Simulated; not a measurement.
## Stability checks on a candidate for Al₅Co₂Ru₃

The structure comes from a generated guess, relaxed at this level; another structure or a mixture of phases may lie lower.

Method: DFT PBE, scalar-relativistic, plane waves, PAW. The final run on the 10-atom cell used 420 eV, a Γ-centred 12×12×4 mesh, 0.10 eV smearing and no spin polarisation.

```cif
data_structure
_symmetry_space_group_name_H-M 'P 1'
_symmetry_Int_Tables_number 1
_cell_length_a 2.9546
_cell_length_b 2.9546
_cell_length_c 14.7157
_cell_angle_alpha 90.000
_cell_angle_beta 90.000
_cell_angle_gamma 90.000
_cell_volume 128.47
loop_
_atom_site_label
_atom_site_type_symbol
_atom_site_fract_x
_atom_site_fract_y
_atom_site_fract_z
_atom_site_occupancy
Al1 Al 0.00000 0.00000 0.70531 1
Al2 Al 0.00000 0.00000 0.89790 1
Al3 Al 0.00000 0.00000 0.10210 1
Al4 Al 0.00000 0.00000 0.29469 1
Al5 Al 0.00000 0.00000 0.50000 1
Co1 Co 0.50000 0.50000 0.80189 1
Co2 Co 0.50000 0.50000 0.19811 1
Ru1 Ru 0.50000 0.50000 0.00000 1
Ru2 Ru 0.50000 0.50000 0.39562 1
Ru3 Ru 0.50000 0.50000 0.60438 1
```

The zero of energy is the elements' standard structures at the same level; no fitted shifts are applied.

Problem. These tests were run: energy against the elements; phonons at Γ; elastic tensor. What do they show?

Solution.

| test | result |
| --- | --- |
| energy against the elements | −0.61 eV/atom |
| phonons at Γ | lowest optical mode 84 cm⁻¹ |
| elastic tensor | least eigenvalue 122 GPa |

It fails none of these tests. Other phases of the system weren't compared here, so this isn't yet thermodynamic stability. Phonons away from Γ weren't computed.

Trial moments died out on the coarse mesh, so the last step has no spin; another magnetic start might hold. The run for the phonons used a 12×12×4 k mesh and Fermi–Dirac smearing of 0.15 eV. The run for the elastic tensor used a 12×12×4 k mesh and Fermi–Dirac smearing of 0.15 eV.

Wall-clock times, where recorded: PBE single point (10 atoms), 11 s; PBE cell relaxation (3 runs, 10 atoms), 6.7 to 63 s each; PBE phonon run, 9.7 min; PBE elastic-constant run (10 atoms), 11 min. They ran on 4 threads of Intel Xeon at 2.7 GHz. Launch command: `dft run input.yaml --threads 4 --pin off --max-ram 8192MiB --backend cpu --events-out ev --progress --plain --runs-dir out`. Each time covers all that its run computed. The hosts were shared, and the program was a development build.
